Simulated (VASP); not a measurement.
**VASP inputs for AlAs (strained zincblende)**

INCAR

```
NBANDS = 11
NELM = 120
GGA = PE
ISMEAR = -1
ISIF = 2
LWAVE = .FALSE.
LCHARG = .FALSE.
SIGMA = 0.02
IBRION = -1
LREAL = .FALSE.
EDIFF = 1E-7
ENCUT = 520
LASPH = .TRUE.
NSW = 0
PREC = Accurate
```

KPOINTS

```
KPOINTS created by Atomic Simulation Environment
0
Gamma
8 8 8
0 0 0
```

KPOINTS_OPT

```
special points
7
Reciprocal
0.0000000000 0.0000000000 0.0000000000 1
-0.5000000000 -0.5000000000 0.0000000000 1
-0.3750000000 -0.3750000000 0.2500000000 1
-0.3750000000 0.0000000000 0.3750000000 1
0.0000000000 0.0000000000 0.5000000000 1
-0.5000000000 -0.2500000000 0.2500000000 1
0.0000000000 0.5000000000 0.5000000000 1
```

POSCAR

```
Al As
 1.0000000000000000
     0.0000000000000000    2.8105353913000002    2.8656608198000000
     2.8105353913000002    0.0000000000000000    2.8656608198000000
     2.8105353913000002    2.8105353913000002    0.0000000000000000
 Al  As
   1   1
Cartesian
  0.0000000000000000  0.0000000000000000  0.0000000000000000
  1.4052676956500001  1.4052676956500001  1.4328304099000000
```

VASP ran with the recommended PBE PAW datasets (8 valence electrons in the cell).

Task: Estimate the main results of this run.

Result: gap between bands v and c 1.37 eV; least direct gap 2.04 eV; pressure 2.9 GPa.

Band v is the last that the valence electrons fill when counted band by band, and c is the next. Levels in eV from the top of v:

| point | v−1 | v | c | c+1 |
| --- | --- | --- | --- | --- |
| Γ | 0.00 | 0.00 | 2.04 | 4.25 |
| X | -2.12 | -2.12 | 1.46 | 2.38 |
| K | -3.45 | -1.88 | 2.16 | 4.87 |
| L | -0.94 | -0.78 | 2.11 | 4.58 |
| W | -3.22 | -2.86 | 4.35 | 5.67 |

The PBE single point behind this (2 atoms in its input) took 25 s of wall time on one MPI rank of Intel Xeon Platinum 8488C. Command: `mpirun -np 1 vasp_std`. The host was shared with other jobs, which can slow a run.
